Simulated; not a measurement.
Au at a changed volume — ¹⁹⁷Au nuclear quadrupole resonance

Cell: a COD entry, relaxed with PBE at fixed cell and then changed (volume scaled by 1.02, ions relaxed).

```
Au
1.0
     2.91921    0.00000    0.00000
    -1.45960    2.52811    0.00000
     0.00000    0.00000    4.91232
Au
2
Direct
  0.33333 0.66667 0.75000
  0.66667 0.33333 0.25000
```

Atom numbers follow the list; atoms alike are taken as one site, whose name carries the number of the first.

Level of theory: DFT, PBE, plane waves and PAW, scalar-relativistic, 420 eV cutoff, Γ-centred 18×18×10 k-points, Fermi–Dirac smearing 0.05 eV.

¹⁹⁷Au: I = 3/2, Q = 547.0 mb (year-2017 value). Static lattice, zero field.

**Question.** Predict the zero-field ¹⁹⁷Au lines of each site.

**Answer.** For I = 3/2 there is one line, ν = (|C_Q|/2)(1 + η²/3)^½.

```
site  atoms  V_zz (10²¹ V/m²)  C_Q (MHz)     η  line frequencies (MHz)
  Au   1, 2              0.96       12.6  0.00                    6.32
```

An axis of threefold or higher order runs through Au, so V_zz lies along it and η is zero.

The run finds no gap above 0.1 eV (a metal, or nearly one), so the gradients can move by 10 % or more with the k-mesh. Spin–orbit coupling is left out, which by the program's warning shifts gradients at and beside heavy atoms such as Au by some per cent, and by up to a factor of two.

The relaxation (1 step) took 12 s of wall time (12 s of CPU time) and 0.47 GiB at its peak, on 1 thread of Arm Neoverse V1 (aarch64; 8 cores open to the job, memory cap 3.0 GiB, no GPU), a shared host with a load of 0.6 a core.
